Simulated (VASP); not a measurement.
## VASP 6.6.1, PBE single-point calculation, AgRhO$_{2}$ (strained delafossite (3R))

INCAR

```
ISMEAR = -1
GGA = PE
PREC = Accurate
LWAVE = .FALSE.
EDIFF = 1E-7
ENCUT = 520
LCHARG = .FALSE.
LASPH = .TRUE.
NELM = 120
NSW = 0
ISIF = 2
LREAL = .FALSE.
IBRION = -1
SIGMA = 0.02
NBANDS = 27
```

KPOINTS

```
KPOINTS created by Atomic Simulation Environment
0
Gamma
10 10 10
0 0 0
```

KPOINTS_OPT

```
special points
11
Reciprocal
0.0000000000 0.0000000000 0.0000000000 1
0.5000000000 0.5000000000 0.5000000000 1
0.8197980328 0.1802019672 0.5000000000 1
0.5000000000 -0.1802019672 0.1802019672 1
0.5000000000 0.0000000000 0.0000000000 1
0.3401009836 -0.3401009836 0.0000000000 1
0.6598990164 0.0000000000 0.3401009836 1
0.5000000000 0.0000000000 0.5000000000 1
0.1000000000 0.4000000000 0.4000000000 1
0.0000000000 0.3645830000 -0.3645830000 1
0.0911460000 0.4114580000 0.4114580000 1
```

POSCAR

```
Ag Rh O
 1.0000000000000000
     1.5449222380118313    0.8919612699931689    6.2062644897999997
    -1.5449222380118313    0.8919612699931689    6.2062644897999997
     0.0000000000000000   -1.7839225399863392    6.2062644897999997
 Ag  Rh  O
   1   1   2
Cartesian
 -0.0000000000000000  0.0000000000000000 -0.0000000000000000
  0.0000000000000001 -0.0000000000000006  9.3093967347000017
  0.0000000000000000 -0.0000000000000002  2.1013719180953769
  0.0000000000000000 -0.0000000000000014 16.5174215513046221
```

VASP ran with the recommended PBE PAW datasets (38 valence electrons in the cell).

Command

```
mpirun -np 1 vasp_std
```

OSZICAR

```
N       E                     dE             d eps       ncg     rms          rms(c)
DAV:   1     0.348144489331E+03    0.34814E+03   -0.22039E+04  6360   0.145E+03
DAV:   2    -0.923104400012E+01   -0.35738E+03   -0.34462E+03  6997   0.402E+02
DAV:   3    -0.255411667394E+02   -0.16310E+02   -0.16154E+02  7116   0.910E+01
DAV:   4    -0.256772822490E+02   -0.13612E+00   -0.13605E+00  6836   0.869E+00
DAV:   5    -0.256785833482E+02   -0.13011E-02   -0.13011E-02  6859   0.870E-01    0.250E+01
DAV:   6    -0.228652455262E+02    0.28133E+01   -0.14262E+01  6964   0.367E+01    0.129E+01
DAV:   7    -0.222355412156E+02    0.62970E+00   -0.39538E+00  6783   0.239E+01    0.974E+00
DAV:   8    -0.221553505238E+02    0.80191E-01   -0.65875E-01  6594   0.769E+00    0.229E+00
DAV:   9    -0.221441055501E+02    0.11245E-01   -0.52168E-02  7231   0.286E+00    0.347E-01
DAV:  10    -0.221443375509E+02   -0.23200E-03   -0.76016E-03  6673   0.584E-01    0.246E-01
DAV:  11    -0.221443950721E+02   -0.57521E-04   -0.67158E-04  6983   0.242E-01    0.692E-02
DAV:  12    -0.221443652793E+02    0.29793E-04   -0.71963E-05  6822   0.112E-01    0.230E-02
DAV:  13    -0.221443657684E+02   -0.48911E-06   -0.15862E-05  6764   0.312E-02    0.116E-02
DAV:  14    -0.221443650538E+02    0.71454E-06   -0.27712E-06  7077   0.143E-02    0.277E-03
DAV:  15    -0.221443650028E+02    0.51014E-07   -0.37805E-07  6826   0.504E-03
   1 F= -.22144365E+02 E0= -.22144365E+02  d E =-.358549E-07
       N       E                     dE             ncg
DAV:   1     0.740146162704E+04   -0.12152E+05      602
DAV:   2     0.361874931014E+04   -0.37827E+04      672
DAV:   3     0.345988453619E+04   -0.15886E+03      677
DAV:   4     0.345851554486E+04   -0.13690E+01      670
DAV:   5     0.345849969378E+04   -0.15851E-01      641
DAV:   6     0.345849929158E+04   -0.40220E-03      774
DAV:   7     0.345849928332E+04   -0.82581E-05      677
DAV:   8     0.345849928305E+04   -0.27545E-06      606
DAV:   9     0.345849928304E+04   -0.91090E-08      384
```

From OUTCAR

```
k-points           NKPTS =    116   k-points in BZ     NKDIM =    116   number of bands    NBANDS=     27

   NELECT =      38.0000    total number of electrons

   dimension x,y,z NGX =    48 NGY =   48 NGZ =   48
   dimension x,y,z NGXF=    96 NGYF=   96 NGZF=   96

  energy-cutoff  :      520.00
  volume of cell :       51.31
      direct lattice vectors                 reciprocal lattice vectors
     1.544922238  0.891961270  6.206264490     0.323640885  0.186854152  0.053709173
    -1.544922238  0.891961270  6.206264490    -0.323640885  0.186854152  0.053709173
     0.000000000 -1.783922540  6.206264490     0.000000000 -0.373708304  0.053709173

 k-points in reciprocal lattice and weights: KPOINTS created by Atomic Simulation Env
   0.00000000  0.00000000  0.00000000       0.001
   0.10000000  0.00000000  0.00000000       0.006
   0.20000000  0.00000000  0.00000000       0.006
   0.30000000  0.00000000  0.00000000       0.006
   0.40000000  0.00000000  0.00000000       0.006
   0.50000000  0.00000000  0.00000000       0.003
   0.10000000  0.10000000  0.00000000       0.006
   0.20000000  0.10000000  0.00000000       0.012
   ...

 E-fermi :   6.8405

 k-point     1 :       0.0000    0.0000    0.0000
  band No.  band energies     occupation
      1     -39.9537      2.00000
      2     -39.9537      2.00000
      3     -39.8412      2.00000
      4     -13.3204      2.00000
      5     -11.8914      2.00000
      6      -1.3201      2.00000
      7      -0.0785      2.00000
      8      -0.0785      2.00000
      9       1.4511      2.00000
     10       2.5835      2.00000
     11       2.5835      2.00000
     12       2.7042      2.00000
     13       3.2925      2.00000
     14       3.2925      2.00000
     15       3.6668      2.00000
     16       3.6668      2.00000
     17       4.9446      2.00000
     18       4.9446      2.00000
     19       5.6460      2.00000
     20       7.9739      0.00000
     21       9.5420      0.00000
     22       9.5420      0.00000
     23      12.2580      0.00000
     24      14.1960      0.00000
     25      17.7104      0.00000
     26      22.3921      0.00000
     27      23.2016      0.00000

 k-point     2 :       0.1000    0.0000    0.0000
  band No.  band energies     occupation
      1     -39.9695      2.00000
      2     -39.9573      2.00000
      3     -39.8385      2.00000
      4     -13.2289      2.00000
      5     -11.9306      2.00000
      6      -1.1955      2.00000
      7      -0.1516      2.00000
      8       0.0131      2.00000
      9       1.5922      2.00000
     10       2.5227      2.00000
     11       2.6758      2.00000
     12       2.8203      2.00000
     13       3.1737      2.00000
     14       3.1761      2.00000
     15       3.2352      2.00000
     16       3.4568      2.00000
     17       5.1710      2.00000
     18       5.2824      2.00000
     19       5.6998      2.00000
     20       8.1082      0.00000
     21       9.2224      0.00000
     22       9.4668      0.00000
     23      12.6905      0.00000
     24      14.4507      0.00000
     25      18.1332      0.00000
     26      21.4867      0.00000
     27      22.2286      0.00000

 k-point     3 :       0.2000    0.0000    0.0000
  band No.  band energies     occupation
      1     -40.0108      2.00000
      2     -39.9667      2.00000
      3     -39.8315      2.00000
      4     -12.9852      2.00000
      5     -12.0310      2.00000
      6      -0.8630      2.00000
      7      -0.2446      2.00000
      8       0.2480      2.00000
      9       1.6691      2.00000
     10       2.1114      2.00000
     11       2.6201      2.00000
     12       2.6692      2.00000
     13       2.9672      2.00000
     14       2.9737      2.00000
     15       3.4331      2.00000
     16       3.4369      2.00000
     17       5.4002      2.00000
     18       5.7742      2.00000
     19       5.8635      2.00000
     20       8.2585      0.00000
     21       8.7794      0.00000
     22       9.3087      0.00000
     23      13.6083      0.00000
     24      15.1434      0.00000
     25      18.8006      0.00000
     26      19.3430      0.00000
     27      20.6122      0.00000

 k-point     4 :       0.3000    0.0000    0.0000
  band No.  band energies     occupation
      1     -40.0615      2.00000
      2     -39.9783      2.00000
      3     -39.8229      2.00000
      4     -12.6807      2.00000
      5     -12.1429      2.00000
      6      -0.4809      2.00000
      7      -0.2191      2.00000
      8       0.5117      2.00000
      9       0.9745      2.00000
     10       1.9190      2.00000
     11       2.2748      2.00000
     12       2.3750      2.00000
     13       3.2846      2.00000
     14       3.3093      2.00000
     15       3.5513      2.00000
     16       3.8386      2.00000
     17       5.4941      2.00000
     18       6.0016      2.00000
     19       6.0919      2.00000
     20       8.2227      0.00000
     21       8.7395      0.00000
     22       9.2162      0.00000
     23      14.6675      0.00000
     24      15.3378      0.00000
     25      16.8984      0.00000
     26      19.1742      0.00000
     27      20.4976      0.00000

 k-point     5 :       0.4000    0.0000    0.0000
  band No.  band energies     occupation
      1     -40.1021      2.00000
      2     -39.9876      2.00000
      3     -39.8159      2.00000
      4     -12.4719      2.00000
      5     -12.1817      2.00000
      6      -0.5032      2.00000
      7       0.0056      2.00000
      8       0.6749      2.00000
      9       0.7920      2.00000
     10       1.7343      2.00000
     11       1.8677      2.00000
     12       2.0604      2.00000
     13       3.5320      2.00000
     14       3.6187      2.00000
     15       3.7605      2.00000
     16       4.5292      2.00000
     17       5.4852      2.00000
     18       5.9137      2.00000
     19       6.1700      2.00000
     20       8.4483      0.00000
     21       8.9230      0.00000
     22       9.2431      0.00000
     23      13.2820      0.00000
     24      15.7939      0.00000
     25      17.4368      0.00000
     26      18.0847      0.00000
     27      19.4968      0.00000

 k-point     6 :       0.5000    0.0000    0.0000
  band No.  band energies     occupation
      1     -40.1176      2.00000
      2     -39.9912      2.00000
      3     -39.8132      2.00000
      4     -12.4356      2.00000
      5     -12.1493      2.00000
      6      -0.6394      2.00000
      7       0.1373      2.00000
      8       0.7178      2.00000
      9       1.0956      2.00000
     10       1.3267      2.00000
     11       1.7358      2.00000
     12       2.0039      2.00000
     13       3.5536      2.00000
     14       3.7434      2.00000
     15       3.8917      2.00000
     16       5.0588      2.00000
     17       5.3743      2.00000
     18       5.8013      2.00000
     19       6.0962      2.00000
     20       8.6221      0.00000
     21       9.2356      0.00000
     22       9.2771      0.00000
     23      12.1292      0.00000
     24      16.6228      0.00000
     25      17.3283      0.00000
     26      17.7638      0.00000
     27      19.1400      0.00000

 k-point     7 :       0.1000    0.1000    0.0000
  band No.  band energies     occupation
      1     -39.9695      2.00000
      2     -39.9573      2.00000
      3     -39.8385      2.00000
      4     -13.2264      2.00000
      5     -11.9344      2.00000
      6      -1.1811      2.00000
      7      -0.1416      2.00000
      8       0.0105      2.00000
      9       1.5915      2.00000
     10       2.5221      2.00000
     11       2.6758      2.00000
     12       2.8291      2.00000
     13       2.9436      2.00000
     14       3.1981      2.00000
     15       3.3884      2.00000
     16       3.4498      2.00000
     17       5.1935      2.00000
     18       5.2622      2.00000
     19       5.7462      2.00000
     20       8.0957      0.00000
     21       9.2333      0.00000
     22       9.4766      0.00000
     23      12.6245      0.00000
     24      14.4981      0.00000
     25      18.1279      0.00000
     26      21.4180      0.00000
     27      22.2538      0.00000

 ...

  Total        1.0008088      1.0008088      1.5548624      0.0000000     -0.0000000      0.0000000
  in kB       31.2483817     31.2483817     48.5476715      0.0000000     -0.0000000      0.0000000
  external PRESSURE =      37.0148116 kB  Pullay stress =       0.0000000 kB

 POSITION                                       TOTAL-FORCE (eV/Angst)
 -----------------------------------------------------------------------------------
      0.00000      0.00000      0.00000        -0.000000      0.000000     -0.000000
      0.00000     -0.00000      9.30940         0.000000      0.000000      0.000000
      0.00000     -0.00000      2.10137        -0.000000     -0.000000      0.005019
      0.00000     -0.00000     16.51742        -0.000000      0.000000     -0.005019
 -----------------------------------------------------------------------------------
    total drift:                               -0.000000      0.000000     -0.000000

  FREE ENERGIE OF THE ION-ELECTRON SYSTEM (eV)
  ---------------------------------------------------
  free  energy   TOTEN  =       -22.1443650028 eV

  energy  without entropy=      -22.1443649670  energy(sigma->0) =      -22.14436498
```

```yaml
gap_between_bands_v_and_c: 0.48 eV
least_direct_gap: 0.74 eV
pressure: 3.7 GPa
```

Band v is the last that the valence electrons fill when counted band by band, and c is the next.

The run took about 6.6 min on one core of a shared host (Intel Xeon Platinum 8488C) and held 0.46 GiB at most.
